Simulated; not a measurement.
input.yaml

```yaml
crystal:
  lattice:
    - [0.0, 3.0487392467, 3.0487392467]
    - [3.0487392467, 0.0, 3.0487392467]
    - [3.0487392467, 3.0487392467, 0.0]
  atoms:
    - { symbol: Al, position: [0.125, 0.125, 0.125] }
    - { symbol: Al, position: [0.875, 0.875, 0.875] }
hamiltonian:
  xc: rpbe
  pseudopotentials:
    kind: paw
    paw:
      Al: "pseudopotentials/Al.paw"
basis:
  ecutwfc: 420
  fft_grid_basis: typed
kpoints:
  mp_grid: { grid: [15, 15, 15], shift: [0, 0, 0] }
magnetization:
  spin_polarized: false
scf:
  occupations: { method: fermi_dirac, width: 0.1 }
```

and its output:

```
Engine: dft, aarch64-unknown-linux-gnu
Pseudopotentials: kind: paw
Pseudopotential: Al, paw, valence charge 3, recommended cutoff 420 eV (normal) 
Functional definition: RPBE
  parameter kappa = 0.804
  parameter beta = 0.06672455060314922
  exchange = rpbe_x(kappa = kappa, mu = beta*pi^2/3)
  correlation = pbe_c(beta = beta)
Crystal: 2 atoms, lattice volume = 56.675 Å³
Basis set: ecut = 420 eV, 1067 PW (Γ)
Bands: 7, of which v1, the nominal top of the filled ones, is band 3 counted from 1 (2 counted from 0)
Symmetry: 48 space group operations
Space group: Fd-3m (ITA 227), of the structure as read, at distance tolerance 3.8e-5 Å
k-points: 120 of 3375
Non-local potential: Al, projectors of the file, l = 0: 2, l = 1: 2, l = 2: 1
PAW form: soft (Blöchl's): semilocal exchange-correlation on the pseudo side does not see the compensation charge
PAW frozen core: Al, regenerated for the run's functional, and the local potential with it (the file was generated under x = pbe(κ = 0.804, μ = 0.2195149727645171), c = pbe(β = 0.06672455060314922))
PAW one-centre angular grid: Al, 110 points (default); XC on 64 Gauss nodes
Initial density: superposition of atomic densities (neutral atoms: chi_scale 0, normalization atom), corrected by the library's trained network
Initial wavefunctions: pseudopotential atomic-orbital guess
Functional: x = rpbe, c = pbe(β = 0.06672455060314922)
SCF iter   1: F=—  HF=-1079.455550 eV  |F-HF|=—  |Δ(HF+E_count)|=         —  Δρ=1.40e-3  dr2=1.16e-3  ethr=1.77e-3  ⟨swp⟩=5.6  Hψ=7627  notcnv=0
SCF iter   2: F=—  HF=-1079.456250 eV  |F-HF|=—  |Δ(HF+E_count)|=   6.99e-4  Δρ=8.85e-4  dr2=5.00e-4  ethr=1.93e-5  ⟨swp⟩=2.0  Hψ=2011  notcnv=0
SCF iter   3: F=—  HF=-1079.456813 eV  |F-HF|=—  |Δ(HF+E_count)|=   5.63e-4  Δρ=8.09e-5  dr2=7.67e-6  ethr=8.33e-6  ⟨swp⟩=2.1  Hψ=1195  notcnv=0
SCF iter   4: F=—  HF=-1079.456826 eV  |F-HF|=—  |Δ(HF+E_count)|=   1.36e-5  Δρ=2.32e-5  dr2=4.59e-7  ethr=1.28e-7  ⟨swp⟩=2.1  Hψ=1213  notcnv=0
iter 5 did not close the SCF: its close was put off for the readings that it lacked (scf_convergence_deferred on its scf_iter line)
SCF iter   5: F=-1079.456826 eV  HF=-1079.456826 eV  |F-HF|=2.39e-8  |Δ(HF+E_count)|=   8.39e-8  Δρ=7.17e-6  dr2=2.72e-8  ethr=7.64e-9  ⟨swp⟩=1.1  Hψ=855  notcnv=0
SCF iter   6: F=-1079.456826 eV  HF=-1079.456826 eV  |F-HF|=1.11e-10  |Δ(HF+E_count)|=   3.32e-8  Δρ=1.09e-6  dr2=8.94e-10  ethr=4.54e-10  ⟨swp⟩=1.0  Hψ=2394  notcnv=0
SCF 1 converged in 6 iterations: F = -1079.456826 eV  dr2 = 8.94e-10
SCF converged after 6 iterations
Free energy (F): -1079.456826 eV
Harris-Foulkes:  -1079.456826 eV  (|F-HF|=1.11e-10)
Internal energy: -1079.403584 eV  (E = F + TS)
E sigma→0 (E₀):  -1079.430205 eV
Entropy (-TS):   -0.053242 eV (-26.621 meV/atom)
Fermi energy:    2.670217 eV
--- Per-component energies (eV) ---
  E_band       = -2.522529
  E_kinetic    = 39.247176
  E_local      = -15.149481  (includes V_loc(G=0)·N_el)
  E_nonlocal   = 21.506496
  E_hartree    = 5.623848
  E_xc         = -75.845707
  E_vxc        = -52.420729  (∫ρ·V_xc dr)
  E_paw        = -940.259501  (= ΣΔE_a)
  E_vpaw       = -6.953793  (= ΣTr[D̂ρ^β])
  E_aug_tail   = -0.000003  (compensation charges beyond the density's cutoff)
  E_ewald      = -114.491890
  E_core_change = -0.034523  (= ΣΔE_core)
  E_smearing   = -0.053242  (= −TS)
  E_closure    = 0.000000  (closes the sum)
  Σ components = -1079.456826   (vs F -1079.456826, Δ=0.00e0)
```

Cost: the run behind this (2 atoms in its input) needed 1.4 s of wall time on 2 threads (processor not recorded). The program was a development build.
